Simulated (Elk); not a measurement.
# A metal with nuclear charge 77.47 (Ir–Pt)

Fractional nuclear charges stand for the mean of neighbouring elements (the virtual-crystal approximation); no such atom exists.

Elk 11.2.3 (with local patches), all-electron APW+lo, PBE, scalar-relativistic bands, R·Kmax = 7.5, lmax = 8, energies extrapolated to zero smearing, Fermi–Dirac smearing of 0.054 eV, spheres of 2.32 bohr, meshes bcc 18×18×18, fcc 18×18×18, hcp 17×17×9; all structures at 13.24 Å³/atom, hcp at c/a = 1.62. For eight real non-magnetic metals such differences agreed with a second LAPW code within 2 meV/atom on the same meshes, but the meshes themselves leave up to 10 meV/atom. N(EF) comes from the interpolated density of states. The volume was set, not relaxed.

| structure | E − E(bcc, no spin) (meV/atom) | N(EF), interpolated DOS (states/eV/atom) |
| --- | --- | --- |
| bcc | 0.0 | 1.63 |
| fcc | -470.2 | ? |
| hcp | -344.2 | ? |

(1) What belongs in the row "fcc", column "N(EF), interpolated DOS (states/eV/atom)"?

(2) Give the missing entry: row "hcp", column "N(EF), interpolated DOS (states/eV/atom)".

Answers

(1) 1.22.

(2) 1.45.

Timing: 3 timed runs behind this needed 22 to 52 s of wall time each, on one thread of Intel Xeon 6975P-C (Granite Rapids). Launch command: `OMP_NUM_THREADS=1 elk`. The hosts were shared with other jobs, which can slow a run.
